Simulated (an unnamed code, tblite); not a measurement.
## A script for CuCl (GFN1-xTB)

These are simulated results from tblite 0.8.0, not measurements. The cell was built from a prototype and was relaxed with r2SCAN in plane waves (unnamed code). Not every such cell is a known phase. All runs are without spin polarisation.

Space group P6_3mc (No. 186), hexagonal; a = 3.763 Å, c = 6.269 Å in the conventional setting, 19.22 Å³ an atom. Cu is surrounded by 4 Cl at 2.30–2.33 Å; Cl is surrounded by 4 Cu at 2.30–2.33 Å.

tblite solves periodic systems at the zone centre alone, so the script builds a cluster of 3×3×2 conventional cells (72 atoms), which folds in a coarse mesh of k points.

run.py reads:

```python
import json
from ase import Atoms
from ase.build import make_supercell
from ase.units import Bohr, GPa, Hartree
from tblite.interface import Calculator

atoms = Atoms(['Cu', 'Cu', 'Cl', 'Cl'],
              cell=[[3.76304826, 0.0, 0.0], [-1.88152413, 3.25889539, 0.0], [0.0, 0.0, 6.26916158]],
              scaled_positions=[[0.333333333, 0.666666667, 0.00412368], [0.666666667, 0.333333333, 0.50412368], [0.333333333, 0.666666667, 0.37087632], [0.666666667, 0.333333333, 0.87087632]],
              pbc=True)
cluster = make_supercell(atoms, [[3, 0, 0], [0, 3, 0], [0, 0, 2]])
calc = Calculator('GFN1-xTB', cluster.numbers, cluster.positions / Bohr, lattice=cluster.cell[:] / Bohr, periodic=cluster.pbc)
calc.set('temperature', 0.02 / Hartree)
calc.set('max-iter', 150)
res = calc.singlepoint()
levels = res.get('orbital-energies') * Hartree
nv = round(res.get('orbital-occupations').sum() / 2)
cells = len(cluster) // len(atoms)
out = {'energy_per_cell': res.get('energy') * Hartree / cells, 'homo': levels[nv - 1], 'lumo': levels[nv],
       'stress': (-res.get('virial') * Hartree / cluster.get_volume() / GPa).tolist(), 'charges': res.get('charges')[:len(atoms)].tolist(), 'electrons': 2 * nv / cells}
json.dump(out, open('results.json', 'w'))
for key, value in out.items():
    print(key, value)
```

Command: `python run.py`.

What it printed:

```
------------------------------------------------------------
  cycle        total energy    energy error   density error
------------------------------------------------------------
      1     -319.2635583798  -3.1886356E+02   8.3860908E-01
      2     -319.2963463663  -3.2787986E-02   5.0204283E-01
      3     -319.3040388567  -7.6924904E-03   1.0760587E-02
      4     -319.3053482513  -1.3093947E-03   2.1318063E-03
      5     -319.3053681640  -1.9912692E-05   1.2239741E-03
      6     -319.3053707862  -2.6221877E-06   4.3322620E-06
      7     -319.3053707863  -1.3801582E-10   4.3240455E-07
------------------------------------------------------------

energy_per_cell -482.70787245116594
homo -7.2733509848884115
lumo -5.437375577622766
stress [[6.049287998165688, -0.00034231479058173135, 1.8024109152487323e-06], [-0.0003423147905817356, 6.048892691413487, -1.040622416670783e-06], [1.8024109153014734e-06, -1.0406224166425624e-06, 6.54793250266992]]
charges [0.04576960323704138, 0.045771876339454454, -0.04576853873191842, -0.04577061255496483]
electrons 36.0
```

The cycle table is in hartree for the whole cluster, and the lines after it are in eV (the energy for one cell). The printed stress is in GPa and positive in compression, and the pressure is its mean diagonal.

GFN1-xTB gives a gap of 1.84 eV. On the same cell, plane-wave PBE (unnamed code, 12×12×4 k points and the special points) gives a gap of 0.64 eV and r2SCAN a gap of 1.01 eV; on shared hosts these took about 17 and 35 core-seconds on the 4-atom cell. Semilocal gaps usually lie below measured ones. xTB was fitted to molecules, so gaps, charges and pressures of solids can be far off, and the gap also depends on the size of the cluster.

The same script was run on cells scaled at fixed shape and fractional coordinates:

```json
{"volume (Å³/atom)": "16.91", "energy (meV/atom)": "180.4", "pressure (GPa, positive in compression)": "20.31", "gap (eV)": "1.97"}
{"volume (Å³/atom)": "18.07", "energy (meV/atom)": "65.1", "pressure (GPa, positive in compression)": "12.17", "gap (eV)": "1.90"}
{"volume (Å³/atom)": "19.22", "energy (meV/atom)": "0.0", "pressure (GPa, positive in compression)": "6.22", "gap (eV)": "1.84"}
{"volume (Å³/atom)": "20.37", "energy (meV/atom)": "-28.2", "pressure (GPa, positive in compression)": "1.82", "gap (eV)": "1.79"}
{"volume (Å³/atom)": "21.53", "energy (meV/atom)": "-28.8", "pressure (GPa, positive in compression)": "-1.48", "gap (eV)": "1.75"}
```

A Birch-Murnaghan fit puts the minimum at 20.97 Å³/atom, 9.1 % above the given cell, with a bulk modulus of 59.1 GPa at fixed shape.

xTB was fitted mostly to molecules, and a small cluster samples few k points, so gaps, pressures and kinks along a curve can be far from a solid's.
